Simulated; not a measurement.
Cu Kα1 powder pattern (kinematic, no thermal factors).
2θ (°) (relative intensity): 28.72 (38), 41.06 (100), 47.19 (49), 56.18 (49), 59.47 (9), 67.35 (15), 71.90 (14), 79.19 (36), 84.99 (25), 89.08 (1)

The pattern is computed from a structure relaxed with DFT PBE, scalar-relativistic, plane waves, PAW. No spin polarisation. Its elements are C.

Question: Give the structure.

Answer: C.
Space group P4_322 (No. 95). a = 3.106 Å, b = 3.106 Å, c = 2.452 Å, α = 90.00°, β = 90.00°, γ = 90.00°
```csv
atom,site,symmetry,x,y,z
C,4b,.2.,0.5000,0.1458,0.5000
```

A pattern alone doesn't exclude other cells with like lines; this is the one computed.

Another cell of C relaxed alike, in Fmmm, lies 1.23 eV/atom lower, so this cell isn't the stable form at this level.

The cell was found from a structure generator's guess, not taken from experiment.

Timing: 3 of the runs behind this (inputs of 2 to 4 atoms) needed 15 to 60 s of wall time each, on one thread of Arm Neoverse V1. The hosts were shared, so the times are rough. The program was a development build.
